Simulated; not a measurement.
Single point with PBE, no spin polarisation. Cutoff 420 eV, PAW datasets, 2×3×5 (shifted by 0.5, 0.5, 0 steps) k mesh, gaussian filling (width 0.0117 eV).

Computed maps in the lattice plane spanned by a (left to right, 9.87 Å, 26 points from zero) and b (bottom to top, 6.28 Å, 19 points from zero), 90° apart, at height 0.746 along c. The fields are smooth PAW ones with compensation charges, not the true ones near nuclei.

Valence density. Digits on a logarithmic scale: 0 up to 0.03 e/Å³, each further digit a factor of 1.6, 9 from 1.3 e/Å³ up:
```
55555421013565555556999985
67776531002345677766999975
79997542101246899875689766
89998642212357999975455446
89999643444457999975322246
79998645788667999864311135
67887546999966788754210124
45665448999975666543211244
54443348999964444432113577
84221137999953333321124899
95200024788642222211125999
95200012455432211100125999
74100001123332110000024899
52100000123444210000023576
31100100124776420000123344
21111110136999630001244432
22222111148999731002577642
22333211147999732124899963
34444321136998543336999974
```

ELF. Ten even steps from '0' (0.02) to '9' (0.89):
```
46777641003552148823986971
78877652000001689961899942
98677752000037878982389616
96248761000179823884023128
96148850021179811786100049
98689831688339855776300038
79999814999826887776300002
15899517957932677775200110
20266118957930466764002576
82011007999910134431005899
95000003888400112210016877
96100000111000001100015877
84000000000000000000003899
41001110000111000000001466
00001210003676300000000011
00012210027989620000000000
00122210038858820000477400
02344320038878710002999940
14565420027998203404987970
```

Task: The cell is YSeF. Which atoms lie within 0.2 Å of this plane, and where (fractions of a and b)?

Result: Se at (0.59, 0.76), Se at (0.08, 0.75), Y at (0.84, 0.96), Y at (0.36, 0.55), F at (0.46, 0.09), F at (0.94, 0.40). The whole cell:
```xyz
12
Lattice="9.8710 -0.0076 -0.0211 -0.0048 6.2845 -0.0198 -0.0087 -0.0128 4.0737" Properties=species:S:1:pos:R:3 pbc="T T T"
Se    4.4718    1.6131    0.8641
Se    5.8558    4.7473    3.0113
Se    9.0634    1.4877    0.9093
Se    0.7907    4.7132    3.1245
Y     1.5619    0.3155    0.8376
Y     8.2358    6.0415    2.8041
Y     6.5228    2.9641    1.0173
Y     3.5344    3.4524    2.9869
F     4.5279    0.5410    2.9041
F     4.9263    5.7142    0.9495
F     9.2857    2.4758    2.9106
F     0.3339    3.8683    1.1075
```

Origin: a strained cell with displaced atoms, so it need not be a known compound. Caveats: atoms or cell far from equilibrium.

Cost: the run behind this (12 atoms in its input) took 48 s (wall time) on 2 threads (processor not recorded). Launch command: `dft run input.yaml --threads 2 --pin off --max-ram 2560MiB --backend cpu --events-out ev --progress --plain --runs-dir out`. The program was a development build.
